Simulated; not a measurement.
Crystal: NaHg.

```xyz
2
Lattice="3.9429 0.0000 0.0000 0.0000 3.9429 0.0000 0.0000 0.0000 3.6126" Properties=species:S:1:pos:R:3 pbc="T T T"
Na    0.0000    0.0000    0.0000
Hg    1.9714    1.9714    0.0000
```

The cell was built by a generator and needn't be a form met in nature.

| Quantity | Value |
| --- | --- |
| Program | unnamed code |
| Task | relaxation of cell and atoms |
| Functional | PBE |
| Potentials or basis | built-in PAW |
| Cutoff | 420 eV (not typed: the program's choice for these potentials) |
| k mesh | 7 × 7 × 7 |
| Occupations | fermi-dirac, width 0.05 eV |
| Spin | no spin polarisation |

At the start: volume 28.08 Å³/atom.

Where does the relaxation end?

It ends after 11 steps and the volume is 30.41 Å³/atom (+8.3 %); space group P4/mmm (No. 123, to 0.05 Å).

Step by step:
| step | energy change (eV) | largest force (eV/Å) | volume (Å³) |
| --- | --- | --- | --- |
| 1 | 0.0000 | 0.0000 | 56.16 |
| 2 | -0.2118 | 0.0000 | 59.98 |
| 3 | -0.3136 | 0.0000 | 61.43 |
| 4 | -0.3414 | 0.0000 | 61.00 |
| 5 | -0.3428 | 0.0000 | 60.58 |
| 6 | -0.3429 | 0.0000 | 60.30 |
| 7 | -0.3430 | 0.0000 | 60.16 |
| 8 | -0.3481 | 0.0000 | 60.16 |
| 9 | -0.3488 | 0.0000 | 60.68 |
| 10 | -0.3489 | 0.0000 | 60.82 |
| 11 | -0.3490 | 0.0000 | 60.82 |

Final structure:
```yaml
crystal:
  lattice:
    - [4.44577, 0.00000, 0.00000]
    - [0.00000, 4.44577, 0.00000]
    - [0.00000, 0.00000, 3.07722]
  atoms:
    - { symbol: Na, position: [0.00000, 0.00000, 0.00000] }
    - { symbol: Hg, position: [0.50000, 0.50000, 0.00000] }
```

Caveat: the plane-wave basis is chosen anew once the cell has moved, so the energies of steps on either side of that aren't comparable.

The PBE cell relaxation behind this (2 atoms in its input) needed 14 s on 2 threads of Arm Neoverse V2, with a peak memory of 0.34 GiB. Launch command: `dft run input.yaml --threads 2 --pin off --max-ram 5632MiB --backend cpu --events-out ev --progress --plain --runs-dir out`. The host was shared, and the program was a development build.
